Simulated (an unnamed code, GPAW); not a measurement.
## A script for ZnCdTe$_{2}$ (PBE in single-zeta orbitals)

These are simulated results from GPAW 26.7.0, not measurements. The cell was built from a prototype and was relaxed with r2SCAN in plane waves (unnamed code). It may be hypothetical. All runs are without spin polarisation.

Space group R3m (No. 160), trigonal; conventional cell a = 4.471 Å, c = 22.070 Å, 31.84 Å³ an atom. Around Zn lie 4 Te at 2.64–2.70 Å; around Cd lie 4 Te at 2.80–2.83 Å; around Te lie 3 Zn at 2.70 Å and 1 Cd at 2.83 Å; around Te lie 1 Zn at 2.64 Å and 3 Cd at 2.80 Å.

The basis is minimal: single zeta, one radial function for each shell that the log's basis lists. It describes the filled bands fairly and the empty ones poorly.

run.py reads:

```python
import json
from ase import Atoms
from gpaw import GPAW, PW, FermiDirac

atoms = Atoms(['Zn', 'Cd', 'Te', 'Te'],
              cell=[[2.235653, 1.290755, 7.35675], [-2.235653, 1.290755, 7.35675], [0.0, -2.581509, 7.35675]],
              scaled_positions=[[1.000483, 0.000483, 0.000483], [0.498441, 0.498441, 0.498441], [0.370425, 0.370425, 0.370425], [0.88065, 0.88065, 0.88065]],
              pbc=True)
calc = GPAW(mode='lcao', basis='sz(dzp)', h=0.2, xc='PBE', kpts={'size': (4, 4, 4), 'gamma': True},
            occupations=FermiDirac(0.02), maxiter=100, legacy_gpaw=True, txt='gpaw.txt')
atoms.calc = calc
res = {'energy': atoms.get_potential_energy(force_consistent=True)}
res['electrons'] = calc.get_number_of_electrons()
res['k'] = calc.get_ibz_k_points().tolist()
res['levels'] = [calc.get_eigenvalues(kpt=i).tolist() for i in range(len(res['k']))]
points = [[0.0, 0.0, 0.0], [-0.5, -0.5, -0.5], [-0.5, -0.187189, -0.812811], [-0.187189, 0.187189, -0.5], [0.0, 0.0, -0.5], [0.0, 0.343594, -0.343594], [-0.343594, 0.0, -0.656406], [-0.5, 0.0, -0.5]]
bands = calc.fixed_density(kpts=points, symmetry='off', txt='bands.txt')
res['points'] = [bands.get_eigenvalues(kpt=i).tolist() for i in range(len(points))]
json.dump(res, open('results.json', 'w'))
print('free energy (eV):', round(res['energy'], 5))
```

Command: `python run.py`.

The log gpaw.txt, trimmed of paths, versions and times, then the last line on the terminal. An iter line gives the energy in eV and the logarithms of the changes of orbitals (plane waves alone) and density (c: converged):

```
___ ___ ___ _ _ _
 |   |   |_  | | | |

 | | | | | . | | | |

 |__ |  _|___|_____|  26.7.0
 |___|_|

Input parameters:
  basis: sz(dzp)
  h: 0.2
  kpts: {gamma: True,
         size: (4, 4, 4)}
  maxiter: 100
  mode: lcao
  occupations: {fixmagmom: False,
                name: fermi-dirac,
                width: 0.02}
  xc: PBE

System changes: positions, numbers, cell, pbc, initial_charges, initial_magmoms

Initialize ...

species:
  Zn:
    name:    Zinc
    Z:       30.0
    valence: 12
    core:    18
    charge:  0.0  # [|e|]
    compensation charges:
      type: gauss
      rc: 0.37  # [Å]
      lmax: 2
    cutoffs:
      filter: 2.14  # [Å]
      core: 2.28  # [Å]
    projectors
    | kind |    occ | energy [eV] | rcut [Å] |

    |------|--------|-------------|----------|

    |   4s |  2.000 |      -5.977 |    1.286 |

    |   4p |  0.000 |      -1.117 |    1.270 |

    |   3d | 10.000 |     -10.142 |    1.180 |

    |    s |        |      21.234 |    1.286 |

    |    p |        |      26.095 |    1.270 |

    |    d |        |      17.070 |    1.180 |

    LCAO basis set for Zn:
      Name: sz(dzp)
      Number of radial functions: 3
      Number of spherical harmonics: 9
        l=0, rc=8.1562 Bohr: 4s-sz confined orbital
        l=1, rc=12.4062 Bohr: 4p-sz confined orbital
        l=2, rc=4.3594 Bohr: 3d-sz confined orbital
      Number of RI-basis functions 0

  Cd:
    name:    Cadmium
    Z:       48.0
    valence: 12
    core:    36
    charge:  0.0  # [|e|]
    compensation charges:
      type: gauss
      rc: 0.38  # [Å]
      lmax: 2
    cutoffs:
      filter: 2.12  # [Å]
      core: 2.62  # [Å]
    projectors
    | kind |    occ | energy [eV] | rcut [Å] |

    |------|--------|-------------|----------|

    |   5s |  2.000 |      -5.655 |    1.191 |

    |   5p |  0.000 |      -1.186 |    1.228 |

    |   4d | 10.000 |     -11.739 |    1.164 |

    |    s |        |      21.556 |    1.191 |

    |    p |        |      26.026 |    1.228 |

    |    d |        |      15.473 |    1.164 |

    LCAO basis set for Cd:
      Name: sz(dzp)
      Number of radial functions: 3
      Number of spherical harmonics: 9
        l=0, rc=8.5781 Bohr: 5s-sz confined orbital
        l=1, rc=12.6406 Bohr: 5p-sz confined orbital
        l=2, rc=4.9062 Bohr: 4d-sz confined orbital
      Number of RI-basis functions 0

  Te:
    name:    Tellurium
    Z:       52.0
    valence: 6
    core:    46
    charge:  0.0  # [|e|]
    compensation charges:
      type: gauss
      rc: 0.36  # [Å]
      lmax: 2
    cutoffs:
      filter: 2.09  # [Å]
      core: 3.17  # [Å]
    projectors
    | kind |    occ | energy [eV] | rcut [Å] |

    |------|--------|-------------|----------|

    |   5s |  2.000 |     -15.089 |    1.180 |

    |   5p |  4.000 |      -5.955 |    1.196 |

    |    s |        |      12.123 |    1.180 |

    |    p |        |      21.256 |    1.196 |

    |    d |        |       0.000 |    1.238 |

    LCAO basis set for Te:
      Name: sz(dzp)
      Number of radial functions: 2
      Number of spherical harmonics: 4
        l=0, rc=6.2500 Bohr: 5s-sz confined orbital
        l=1, rc=8.0156 Bohr: 5p-sz confined orbital
      Number of RI-basis functions 0

Reference energy: -570615.811857  # eV

Spin-paired calculation

Convergence criteria:
 Maximum [total energy] change in last 3 cyles: 0.0005 eV / valence electron
 Maximum integral of absolute [dens]ity change: 0.0001 electrons / valence electron
 Maximum integral of absolute [eigenst]ate change: 4e-08 eV^2 / valence electron
 Maximum number of scf [iter]ations: 100
 (Square brackets indicate name in SCF output, whereas a 'c' in
 the SCF output indicates the quantity has converged.)

Symmetries present (total): 2

  ( 1  0  0)  ( 0  1  0)
  ( 0  1  0)  ( 1  0  0)
  ( 0  0  1)  ( 0  0  1)

64 k-points: 4 x 4 x 4 Monkhorst-Pack grid + [1/8,1/8,1/8]
24 k-points in the irreducible part of the Brillouin zone
       k-points in crystal coordinates                weights
   0:     0.00000000    0.00000000    0.00000000          1/64
   1:     0.00000000    0.00000000    0.25000000          2/64
   2:     0.00000000    0.00000000    0.50000000          1/64
   3:     0.25000000   -0.25000000    0.00000000          2/64
   4:     0.25000000   -0.25000000    0.25000000          4/64
   5:     0.25000000   -0.25000000    0.50000000          2/64
   6:     0.25000000    0.00000000   -0.25000000          4/64
   7:     0.25000000    0.00000000    0.00000000          4/64
   8:     0.25000000    0.00000000    0.25000000          4/64
   9:     0.25000000    0.00000000    0.50000000          4/64
          ...
  23:     0.50000000    0.50000000    0.50000000          1/64

Wave functions: LCAO
  Diagonalizer: Serial LAPACK
  Atomic Correction: dense with blas
  Data-type: complex

Occupation numbers: Fermi-Dirac:
  width: 0.0200  # eV

Eigensolver
   LCAO using direct dense diagonalizer

Densities:
  Coarse grid: 20*20*20 grid
  Fine grid: 40*40*40 grid
  Total Charge: 0.000000

Density mixing:
  Method: separate
  Backend: msr1
  Linear mixing parameter: 0.05
  old densities: 10
  Width of damping distribution: 1.1
  Damping of long wavelength oscillations: 20

Hamiltonian:
  XC and Coulomb potentials evaluated on a 40*40*40 grid
  Using the PBE Exchange-Correlation functional
  Interpolation: tri-quintic (5. degree polynomial)
  Poisson solver: FastPoissonSolver using
    Stencil: 12*3+1=37 point O(h^6) finite-difference Laplacian
    FFT axes: [np.int64(0), np.int64(1), np.int64(2)]
    FST axes: []

XC parameters: PBE with 2 nearest neighbor stencil

Total number of cores used: 1

Number of atoms: 4
Number of atomic orbitals: 26
Number of bands in calculation: 26
Number of valence electrons: 36
Bands to converge: occupied
Positions:
   0 Zn     2.235653    1.290755    7.367410    ( 0.0000,  0.0000,  0.0000)
   1 Cd     0.000000    0.000000   11.000717    ( 0.0000,  0.0000,  0.0000)
   2 Te    -0.000000    0.000000    8.175372    ( 0.0000,  0.0000,  0.0000)
   3 Te     0.000000    0.000001   19.436166    ( 0.0000,  0.0000,  0.0000)

Unit cell:
           periodic     x           y           z      points  spacing
  1. axis:    yes    2.235653    1.290755    7.356750    20     0.1907
  2. axis:    yes   -2.235653    1.290755    7.356750    20     0.1907
  3. axis:    yes    0.000000   -2.581509    7.356750    20     0.1907

  Lengths:   7.796535   7.796535   7.796535
  Angles:   33.326909  33.326909  33.326912

Effective grid spacing dv^(1/3) = 0.2516

iter:   1    -6.339070        c
iter:   2    -6.324096        c -1.29
iter:   3    -6.207117        c -1.31
iter:   4    -6.205166        c -2.16
iter:   5    -6.205022c       c -3.23
iter:   6    -6.204989c       c -3.56
iter:   7    -6.204983c       c -3.89
iter:   8    -6.204983c       c -5.00c

Converged after 8 iterations.

Energy contributions relative to reference atoms: (reference = -570615.811857)

Kinetic:        +57.840422
Potential:      -50.065551
External:        +0.000000
XC:             -15.677010
Entropy (-ST):   -0.000000
Local:           +1.697155
SIC:             +0.000000
--------------------------
Free energy:     -6.204983
Extrapolated:    -6.204983

Showing only first 2 kpts
 Kpt  Band  Eigenvalues  Occupancy
  0    16      3.71366    2.00000
  0    17      3.71384    2.00000
  0    18      4.42446    0.00000
  0    19      5.85504    0.00000

  1    16      2.89416    2.00000
  1    17      3.02181    2.00000
  1    18      6.33632    0.00000
  1    19      7.27197    0.00000

Fermi level: 4.07424

Gap: 0.711 eV
Transition (v -> c):
  (s=0, k=0, n=17, [0.00, 0.00, 0.00]) -> (s=0, k=0, n=18, [0.00, 0.00, 0.00])
No difference between direct/indirect transitions

free energy (eV): -6.20498
```

The gap in the log is over the mesh alone; results.json adds the listed points. PBE in single-zeta orbitals gives a gap of 0.71 eV. On the same cell, plane-wave PBE (unnamed code, 6×6×6 k points and the special points) gives a gap of 0.71 eV and r2SCAN a gap of 1.22 eV; on shared hosts these took about 33 and 67 core-seconds on the 4-atom cell. Spin-orbit coupling, left out in all these runs, can cut or reorder the gap by tenths of an eV, up to about 1 eV with Pb or Bi.

No spin-orbit coupling is included; it can move band edges with weight on the heavy atoms by tenths of an eV.
